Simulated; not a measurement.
# GaIr₅: which arrangement of Ga and Ir?

Computed with an electronic-structure code, DFT PBE, scalar-relativistic, plane waves, PAW. All cells share a 420 eV cutoff and Γ-centred k meshes spaced about 0.3 Å⁻¹ or finer (0.25 for metals, 2π included). No spin polarisation.

These are static total energies at zero pressure. Each row is a relaxed arrangement of Ga and Ir on shared sites of the fcc type. The column n gives the unlike atoms among the 12 nearest shared sites, averaged over those sites; energies count from the lowest row.

| row | space group | source | atoms | n (of 12) | V (Å³/atom) | gap on mesh (eV) | ΔE (meV/atom) |
| --- | --- | --- | --- | --- | --- | --- | --- |
| 1 | P-3m1 (No. 164) | invented | 6 | 2.00 | 14.48 | 0 | 2.3 |
| 2 | P4/mmm (No. 123) | invented | 6 | 2.67 | 14.46 | 0 | 0.0 |
| 3 | Cmmm (No. 65) | invented | 6 | 4.00 | 14.56 | 0 | ? |

The cell of row 3:

```cif
data_structure
_symmetry_space_group_name_H-M 'Cmmm'
_symmetry_Int_Tables_number 65
_cell_length_a 3.8852
_cell_length_b 11.7071
_cell_length_c 3.8400
_cell_angle_alpha 90.000
_cell_angle_beta 90.000
_cell_angle_gamma 90.000
_cell_volume 174.66
loop_
_atom_site_label
_atom_site_type_symbol
_atom_site_symmetry_multiplicity
_atom_site_Wyckoff_symbol
_atom_site_fract_x
_atom_site_fract_y
_atom_site_fract_z
_atom_site_occupancy
Ga1 Ga 2 a 0.00000 0.00000 0.00000 1
Ir1 Ir 4 i 0.00000 0.32868 0.00000 1
Ir2 Ir 4 j 0.50000 0.33337 0.50000 1
Ir3 Ir 2 c 0.50000 0.00000 0.50000 1
```

Problem. Estimate the missing energy, and say where the row ranks.

Solution. 13.4 meV/atom, above row 1, the highest. It has the most unlike neighbours and lies highest, so they cost energy here. Row 3: Ga has 12 Ir at 2.73–2.79 Å; around Ir on a site of symmetry m2m lie 10 Ir at 2.68–2.78 Å and 2 Ga at 2.79 Å; Ir on a second site of symmetry m2m has 10 Ir at 2.70–2.75 Å and 2 Ga at 2.74 Å; around Ir on a site of symmetry mmm lie 4 Ga at 2.73 Å and 8 Ir at 2.75–2.78 Å.

The k mesh leaves some 4 meV/atom of noise in the energy of each metallic cell. Spin–orbit coupling, which can matter for Ir, is left out. The best arrangement computed on the hcp type lies 52 meV/atom higher than the lowest row. Only small cells were tried; in real samples the shared sites are often disordered. Some candidate types were left out of the draw beforehand, so a known form may be missing.

Wall-clock times, where recorded: PBE cell relaxation (10 runs, 6 atoms), 7.9 to 39 s each on one thread; PBE phonon run, 13 min on 3 threads. They ran on AMD EPYC 9R45 (Zen 5). Launch command of the longest: `dft run input.yaml --threads 3 --pin off --max-ram 7680MiB --backend cpu --events-out ev --progress --plain --runs-dir out`. The times give a sense of scale, and aren't a controlled comparison. The hosts were shared, and the program was a development build.
